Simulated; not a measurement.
**FeN: settings compared**

The input file (plane waves):

```yaml
crystal:
  lattice:
    - [2.25411223, 2.25411223, 0.0]
    - [-2.25411223, 2.25411223, 0.0]
    - [0.0, 0.0, 4.50822446]
  atoms:
    - { symbol: Fe, position: [0.0, 0.0, 0.0], spin: -3.3 }
    - { symbol: Fe, position: [0.5, 0.5, 0.5], spin: 3.3 }
    - { symbol: "N", position: [0.5, 0.0, 0.25] }
    - { symbol: "N", position: [0.0, 0.5, 0.75] }
kpoints:
  mp_grid: { grid: [6, 6, 4], shift: [0, 0, 0] }
magnetization:
  spin_polarized: true
scf:
  occupations: { method: fermi_dirac }
hamiltonian:
  pseudopotentials: { kind: paw }
  xc: r2scan
basis:
  ecutwfc: 500
output:
  forces: true
  stress: true
  eigenvalues: true
  write_density: true
  write_potential: true
  elf: true
  volumetric_format: npy
relax:
  max_steps: 40
  cell: {}
```

Launch command:

```bash
dft run input.yaml --threads 1 --pin off --max-ram 2560MiB --backend cpu --events-out ev --progress --plain --runs-dir out
```

Origin of the cell: a known structure type with other elements, at an estimated volume, so it need not be a known compound.

The smearing width isn't typed, so it takes its default of 0.1 eV.

Output of this run (shortened):

```
Pseudopotentials: kind: paw
Pseudopotential: Fe, paw, valence charge 16, recommended cutoff 500 eV (meta_gga), Fe.paw
Pseudopotential: N, paw, valence charge 5, recommended cutoff 500 eV (meta_gga), N.paw
Functional definition: r2SCAN
  exchange = r2scan_x(k0 = k0, k1 = k1, a1 = a1)
  correlation = r2scan_c
Crystal: 4 atoms, lattice volume = 45.813 Å³
Basis set: ecut = 500 eV, 1149 PW (Γ), exchange–correlation on 96×96×144 points (64 copies of the dense FFT grid, shifted against one another)
Bands: 30, of which v1, the nominal top of the filled ones, is band 21 counted from 1 (20 counted from 0)
Symmetry: 8 space group operations
Space group: P-4m2 (ITA 115), of the structure as read, at distance tolerance 3.6e-5 Å
[… 10 lines left out …]
Starting moments: Σ|m| = 6.6 μB on 2 of 4 sites
Starting magnetic order: antiferromagnet; a translation exchanges its spin sublattices: spin-degenerate at every k-point
Functional: x = r2scan, c = r2scan; τ floored in thin density (d = 2e-4 eV/Å³)
SCF iter   1: F=—  HF=-9741.514707 eV  Δρ=6.98e-2  dr2=2.72e0  dr2_τ=1.19e-1  dr2_m=1.53e0  M=0.000 μB ∫|m|=7.324 μB
SCF iter   2: F=—  HF=-9741.188069 eV  Δρ=4.36e-2  dr2=4.54e-1  dr2_τ=3.91e-2  dr2_m=6.42e-1  M=0.000 μB ∫|m|=7.189 μB  defer=12  κ⁻¹=1.0e0(r=1)
SCF iter   3: F=—  HF=-9741.557970 eV  Δρ=3.15e-2  dr2=2.50e-1  dr2_τ=1.18e-2  dr2_m=3.34e-1  M=0.000 μB ∫|m|=7.241 μB  defer=12  κ⁻¹=3.8e-2(r=2)
SCF iter   4: F=—  HF=-9741.921532 eV  Δρ=6.69e-3  dr2=3.98e-2  dr2_τ=6.75e-4  dr2_m=5.36e-3  M=0.000 μB ∫|m|=7.338 μB  defer=12
SCF iter   5: F=—  HF=-9741.920050 eV  Δρ=5.25e-3  dr2=2.23e-2  dr2_τ=4.09e-4  dr2_m=4.72e-3  M=0.000 μB ∫|m|=7.357 μB  defer=12  κ⁻¹=1.0e0(r=1)
[… 5 lines left out …]
SCF iter  11: F=—  HF=-9741.926425 eV  Δρ=1.01e-4  dr2=6.58e-6  dr2_τ=1.20e-7  dr2_m=2.84e-6  M=0.000 μB ∫|m|=7.428 μB  defer=21  κ⁻¹=5.6e-6(r=7)
SCF iter  12: F=—  HF=-9741.926420 eV  Δρ=5.07e-5  dr2=2.71e-6  dr2_τ=3.62e-8  dr2_m=9.42e-8  M=0.000 μB ∫|m|=7.428 μB  defer=21  κ⁻¹=1.1e-6(r=8)
SCF iter  13: F=—  HF=-9741.926422 eV  Δρ=2.15e-5  dr2=4.46e-7  dr2_τ=7.35e-9  dr2_m=1.64e-8  M=0.000 μB ∫|m|=7.428 μB  defer=21  κ⁻¹=1.5e-6(r=8)
SCF iter  14: F=—  HF=-9741.926422 eV  Δρ=3.31e-6  dr2=9.27e-9  dr2_τ=1.37e-10  dr2_m=1.53e-9  M=0.000 μB ∫|m|=7.428 μB  defer=21  κ⁻¹=9.8e-8(r=8)
SCF iter  15: F=-9741.926422 eV  HF=-9741.926422 eV  Δρ=2.21e-6  dr2=2.29e-9  dr2_τ=4.33e-10  dr2_m=1.17e-9  M=0.000 μB ∫|m|=7.428 μB
relax step   1: F+E_penalty+E_count = -9741.926422 eV  Δ(F+E_penalty+E_count) = +0.000e0 eV  max|allowed force component| = 3.036e-17 eV/Å  Δτ_max = 0.0000 Å  P = -7.306 GPa  Ω = 45.813 Å³  ( […]
relax step   2: F+E_penalty+E_count = -9741.965630 eV  Δ(F+E_penalty+E_count) = -3.921e-2 eV  max|allowed force component| = 1.735e-17 eV/Å  Δτ_max = 0.0000 Å  P = -3.870 GPa  Ω = 44.748 Å³ […]
relax step   3: F+E_penalty+E_count = -9741.980575 eV  Δ(F+E_penalty+E_count) = -1.495e-2 eV  max|allowed force component| = 2.429e-17 eV/Å  Δτ_max = 0.0000 Å  P = +0.187 GPa  Ω = 43.604 Å³ […]
relax step   4: F+E_penalty+E_count = -9741.980547 eV  Δ(F+E_penalty+E_count) = +2.767e-5 eV  max|allowed force component| = 3.990e-17 eV/Å  Δτ_max = 0.0000 Å  P = +0.001 GPa  Ω = 43.654 Å³ […]
relax step   5: F+E_penalty+E_count = -9741.978440 eV  Δ(F+E_penalty+E_count) = +2.107e-3 eV  max|allowed force component| = 1.995e-17 eV/Å  Δτ_max = 0.0000 Å  P = -0.037 GPa  Ω = 43.654 Å³  stress off target by 3.78e-2 GPa […]
SCF 5 converged in 13 iterations: F = -9741.978440 eV  dr2 = 1.32e-11
basis re-selected at this cell: Δ(F+E_penalty+E_count) = +2.107e-3 eV, ΔP = -0.037 GPa vs the last step (what re-selecting the basis moved, of the pressure what is left beyond the Pulay corre […]
SCF converged after 13 iterations
Stability not checked: this state was not tested for a lower state beside it, because the mixer in use, unlike msr1, does not test its closes by its own steps (another_mixer; see scf.mixing.algorithm and scf.lower_state_search)
Magnetization: 0.0000 μB (21.0000 up, 21.0000 down)
Absolute magnetization: 7.2040 μB (∫|ρ↑−ρ↓|, with the PAW one-centre terms)
Spin contamination: 3.6326 ħ² per cell (⟨S²⟩ above its minimum at these occupations)
Per-site moments (μB) at R_I (Å): [(-3.141460, 0.792422), (3.141460, 0.792422), (3.560e-16, 0.792422), (-4.463e-16, 0.792422)]
Free energy (F): -9741.978440 eV
Harris-Foulkes:  -9741.978440 eV  (|F-HF|=9.09e-12)
Internal energy: -9741.955086 eV  (E = F + TS)
E sigma→0 (E₀):  -9741.966763 eV
Entropy (-TS):   -0.023354 eV (-5.838 meV/atom)
Fermi energy:    12.662280 eV
--- Per-component energies (eV) ---
  E_band       = -667.293387
  E_kinetic    = 944.382808
  E_local      = -5534.745870  (includes V_loc(G=0)·N_el)
  E_nonlocal   = 540.024606
  E_hartree    = 2262.264157
  E_xc         = -341.797256
  E_vxc        = -498.735714  (∫ρ·V_xc dr)
  E_paw        = -3013.070967  (= ΣΔE_a)
  E_vpaw       = -675.920160  (= ΣTr[D̂ρ^β])
  E_aug_tail   = 0.000639  (compensation charges beyond the density's cutoff)
  E_vtau       = 33.172241  (kinetic-family band-sum trace: ∫τ·v_τ [+ j·A + Jᵃ·Aᵃ] dr)
  E_ewald      = -4598.375125
  E_core_change = -0.638079  (= ΣΔE_core)
  E_smearing   = -0.023354  (= −TS)
  Σ components = -9741.978440   (vs F -9741.978440, Δ=0.00e0)
--- Forces (eV/Å), atoms counted from 1 ---
  atom   1  Fe    -0.000000     0.000000    -0.000000
  atom   2  Fe    -0.000000     0.000000    -0.000000
  atom   3  N      0.000000     0.000000    -0.000000
  atom   4  N      0.000000     0.000000     0.000000
  max |Σ_I F_I| component: 3.05e-16 eV/Å
--- Stress (GPa, compression-positive) ---
       -0.037782       0.000000      -0.000000
        0.000000      -0.037782      -0.000000
       -0.000000       0.000000      -0.034401
  P = ⅓ Tr σ = -0.0367 GPa (-0.367 kbar)
--- Relaxed structure (4 steps of the walk, 4 accepted, 1 SCFs on fresh bases) ---
  F+E_penalty+E_count = -9741.978440 eV   max|allowed force component| = 1.995e-17 eV/Å   (the final SCF, on the basis selected at the relaxed cell)
  cell:  # Å, volume = 43.6538 Å³
    - [2.209056, 2.209056, 0.0]
    - [-2.209056, 2.209056, 0.0]
    - [0.0, 0.0, 4.472796]
  atoms:
    - { symbol: Fe, position: [0.0, 0.0, 0.0] }
    - { symbol: Fe, position: [0.5, 0.5, 0.5] }
    - { symbol: N, position: [0.5, 0.0, 0.25] }
    - { symbol: N, position: [0.0, 0.5, 0.75] }
```

The same input was run again with these changes:

1. `scf.algorithm` default → density_mixing; `hamiltonian.hubbard` default → { sites: [{ species: Fe, l: d, u_eff: 1.0 }], double_counting: amf }
2. `scf.occupations.method` fermi_dirac → gaussian; `scf.occupations.width` default → 0.05; `accuracy` default → high
3. `hamiltonian.dispersion` default → d4; `scf.lower_state_search` default → light; `hamiltonian.pseudopotentials` { kind: paw } → { kind: paw, source: jth }
4. `hamiltonian.hubbard` default → { sites: [{ species: Fe, l: d, u_eff: 3.0 }], double_counting: amf }

| run | end | SCF iterations | volume (Å³/atom) | max force component (eV/Å) | moment (μB) | ΔE(σ→0) (meV/atom) |
| --- | --- | --- | --- | --- | --- | --- |
| base | converged | 58 | 10.91 | 0.000 | 0.00 | 0 |
| 1 | converged | 66 | 10.92 | 0.000 | 0.00 | – |
| 2 | converged | 58 | 10.92 | 0.000 | 0.00 | -0.63 |
| 3 | converged | 118 | 10.80 | 0.000 | 0.00 | – |
| 4 | converged | 140 | 10.94 | 0.000 | 0.00 | – |

Energies are compared only where functional, datasets, charge and starting cell are the same.

Caveats of the base run: one start, so the magnetic state may not be the lowest; the k mesh is coarse if the cell is a metal; the relaxation held the start's symmetry, so the end may be a saddle point.

Run 1: the end state was compared with a single point and may differ.
Run 3: the cutoff lies below the datasets' advice.
Run 4: the end state was compared with a single point and may differ.

The base run took 64 s on 1 thread of Intel(R) Xeon(R) 6975P-C (Granite Rapids) (shared host), peak memory 0.54 GiB, from the program's own first density.
